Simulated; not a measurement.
An input:

```yaml
crystal:
  lattice:
    - [0.0, 3.2348718908, 3.2348718908]
    - [3.2348718908, 0.0, 3.2348718908]
    - [3.2348718908, 3.2348718908, 0.0]
  atoms:
    - { symbol: Hf, position: [0.125, 0.125, 0.125] }
    - { symbol: Hf, position: [0.875, 0.875, 0.875] }
hamiltonian:
  xc: r2scan
  pseudopotentials:
    kind: paw
    paw:
      Hf: "pseudopotentials/Hf.paw"
basis:
  ecutwfc: 500
  fft_grid_basis: typed
kpoints:
  mp_grid: { grid: [10, 10, 10], shift: [0, 0, 0] }
magnetization:
  spin_polarized: false
scf:
  occupations: { method: fermi_dirac, width: 0.1 }
  lower_state_search: "off"
output:
  stress: true
  write_density: true
  write_potential: true
  elf: true
  volumetric_format: npy
```

Output

```
Engine: dft, x86_64-unknown-linux-gnu
Pseudopotentials: kind: paw
Pseudopotential: Hf, paw, valence charge 26, recommended cutoff 500 eV (meta_gga) 
Functional definition: r2SCAN
  parameter k0 = 0.174
  parameter k1 = 0.065
  parameter a1 = 4.9479
  exchange = r2scan_x(k0 = k0, k1 = k1, a1 = a1)
  correlation = r2scan_c
Crystal: 2 atoms, lattice volume = 67.702 Å³
Basis set: ecut = 500 eV, 1759 PW (Γ), exchange–correlation on 144×144×144 points (64 copies of the dense FFT grid, shifted against one another)
Bands: 32, of which v1, the nominal top of the filled ones, is band 26 counted from 1 (25 counted from 0)
Symmetry: 48 space group operations
Space group: Fd-3m (ITA 227), of the structure as read, at distance tolerance 4.1e-5 Å
k-points: 47 of 1000
Non-local potential: Hf, projectors of the file, l = 0: 3, l = 1: 2, l = 2: 2, l = 3: 3
PAW form: soft (Blöchl's): semilocal exchange-correlation on the pseudo side does not see the compensation charge
PAW frozen core: Hf, regenerated for the run's functional (the file was generated under x = pbe(κ = 0.804, μ = 0.2195149727645171), c = pbe(β = 0.06672455060314922))
PAW one-centre angular grid: Hf, 974 points (default); XC on 160 Gauss nodes
Initial density: superposition of atomic densities (neutral atoms: chi_scale 0, normalization atom), corrected by the library's trained network
Initial wavefunctions: pseudopotential atomic-orbital guess
Functional: x = r2scan, c = r2scan; τ floored in thin density (d = 2e-4 eV/Å³)
SCF iter   1: F=-31460.194280 eV  HF=-31460.246651 eV  |F-HF|=5.24e-2  |Δ(HF+E_count)|=         —  Δρ=6.05e-3  dr2=1.60e-2  dr2_τ=1.05e-2  ethr=1.77e-3  ⟨swp⟩=4.0  Hψ=5020  notcnv=0
SCF iter   2: F=-31460.105077 eV  HF=-31460.307497 eV  |F-HF|=2.02e-1  |Δ(HF+E_count)|=   6.08e-2  Δρ=8.46e-3  dr2=4.52e-2  dr2_τ=7.42e-3  ethr=3.08e-5  ⟨swp⟩=3.9  Hψ=5215  notcnv=0
SCF iter   3: F=-31460.237203 eV  HF=-31460.236280 eV  |F-HF|=9.22e-4  |Δ(HF+E_count)|=   7.12e-2  Δρ=1.71e-3  dr2=2.25e-3  dr2_τ=8.41e-5  ethr=3.08e-5  ⟨swp⟩=3.0  Hψ=3851  notcnv=0
SCF iter   4: F=-31460.237441 eV  HF=-31460.237499 eV  |F-HF|=5.78e-5  |Δ(HF+E_count)|=   1.22e-3  Δρ=7.15e-4  dr2=2.54e-4  dr2_τ=1.51e-5  ethr=4.33e-6  ⟨swp⟩=2.2  Hψ=2791  notcnv=0
SCF iter   5: F=-31460.237716 eV  HF=-31460.237685 eV  |F-HF|=3.03e-5  |Δ(HF+E_count)|=   1.86e-4  Δρ=1.65e-4  dr2=5.76e-6  dr2_τ=6.96e-7  ethr=4.88e-7  ⟨swp⟩=2.0  Hψ=2940  notcnv=0
SCF iter   6: F=-31460.237726 eV  HF=-31460.237723 eV  |F-HF|=3.13e-6  |Δ(HF+E_count)|=   3.74e-5  Δρ=6.54e-5  dr2=1.30e-6  dr2_τ=1.43e-7  ethr=1.11e-8  ⟨swp⟩=2.0  Hψ=2830  notcnv=0
SCF iter   7: F=-31460.237727 eV  HF=-31460.237727 eV  |F-HF|=1.56e-7  |Δ(HF+E_count)|=   4.27e-6  Δρ=1.54e-5  dr2=1.03e-7  dr2_τ=7.48e-9  ethr=2.50e-9  ⟨swp⟩=2.1  Hψ=2832  notcnv=0
SCF iter   8: F=-31460.237727 eV  HF=-31460.237727 eV  |F-HF|=3.79e-9  |Δ(HF+E_count)|=   2.53e-7  Δρ=3.47e-6  dr2=5.90e-9  dr2_τ=4.69e-10  ethr=1.92e-10  ⟨swp⟩=9.1  Hψ=10857  notcnv=0
SCF 1 converged in 8 iterations: F = -31460.237727 eV  dr2 = 5.90e-9
SCF converged after 8 iterations
Free energy (F): -31460.237727 eV
Harris-Foulkes:  -31460.237727 eV  (|F-HF|=3.79e-9)
Internal energy: -31460.083531 eV  (E = F + TS)
E sigma→0 (E₀):  -31460.160629 eV
Entropy (-TS):   -0.154196 eV (-77.098 meV/atom)
Fermi energy:    11.563307 eV
--- Per-component energies (eV) ---
  E_band       = -386.822777
  E_kinetic    = 853.206195
  E_local      = -13458.714815  (includes V_loc(G=0)·N_el)
  E_nonlocal   = -2497.085982
  E_hartree    = 6216.958342
  E_xc         = -564.662410
  E_vxc        = -585.257915  (∫ρ·V_xc dr)
  E_paw        = -13905.631535  (= ΣΔE_a)
  E_vpaw       = 2836.970069  (= ΣTr[D̂ρ^β])
  E_aug_tail   = -0.000002  (compensation charges beyond the density's cutoff)
  E_vtau       = 30.132909  (kinetic-family band-sum trace: ∫τ·v_τ [+ j·A + Jᵃ·Aᵃ] dr)
  E_ewald      = -8104.796367
  E_core_change = 0.643044  (= ΣΔE_core)
  E_smearing   = -0.154196  (= −TS)
  E_closure    = -0.000000  (closes the sum)
  Σ components = -31460.237727   (vs F -31460.237727, Δ=0.00e0)
--- Stress (GPa, compression-positive) ---
       -0.020163       0.000000      -0.000000
       -0.000000      -0.020163      -0.000000
       -0.000000       0.000000      -0.020163
  P = ⅓ Tr σ = -0.0202 GPa (-0.202 kbar)
--- Band table (eV; the first three rows and the last of 47) ---
  k-point 0: bands = ["-52.2603", "-52.0586", "-20.5605", "-20.5605", "-20.5605", "-19.8930", "-19.8930", "-19.8930", "-0.7026", "-0.6637", "-0.6637", "-0.6637", "-0.6394", "-0.6394", "-0.6394", "-0.5946", "-0.5946", "-0.5946", "-0.5756", "-0.5756", "-0.5756", "-0.5641", "6.1085", "11.1813", "11.1813", "11.6894", "11.6894", "11.6894", "13.7775", "13.7775", "13.7775", "17.6362"]
  k-point 1: bands = ["-52.2567", "-52.0623", "-20.5682", "-20.5682", "-20.5594", "-19.8955", "-19.8850", "-19.8850", "-0.7010", "-0.6638", "-0.6638", "-0.6636", "-0.6399", "-0.6373", "-0.6373", "-0.5968", "-0.5968", "-0.5949", "-0.5760", "-0.5760", "-0.5757", "-0.5652", "6.2553", "11.0791", "11.0791", "11.6592", "11.8662", "11.8662", "13.4648", "13.7598", "13.7598", "17.5972"]
  k-point 2: bands = ["-52.2464", "-52.0728", "-20.5873", "-20.5873", "-20.5567", "-19.9019", "-19.8648", "-19.8648", "-0.6964", "-0.6632", "-0.6631", "-0.6631", "-0.6413", "-0.6331", "-0.6331", "-0.6019", "-0.6019", "-0.5959", "-0.5777", "-0.5777", "-0.5760", "-0.5681", "6.6783", "10.9789", "10.9789", "11.5956", "12.1072", "12.1072", "12.7123", "13.7960", "13.7960", "17.4638"]
  k-point 46: bands = ["-52.1599", "-52.1599", "-20.7082", "-20.7082", "-20.2350", "-20.2350", "-19.7413", "-19.7413", "-0.6695", "-0.6695", "-0.6495", "-0.6495", "-0.6408", "-0.6408", "-0.6204", "-0.6204", "-0.6048", "-0.6048", "-0.5917", "-0.5917", "-0.5781", "-0.5781", "10.1528", "10.1528", "10.3625", "10.3625", "12.3921", "12.3921", "12.9255", "12.9255", "15.8935", "15.8935"]
```

Command:

```sh
dft run input.yaml --threads 1 --pin off --max-ram 3584MiB --backend cpu --events-out ev --progress --plain --runs-dir out
```

On 1 thread of Intel(R) Xeon(R) Platinum 8259CL CPU @ 2.50GHz (Skylake/Cascade Lake) (shared host) this took about 21 s of wall time and 21 s of CPU time.
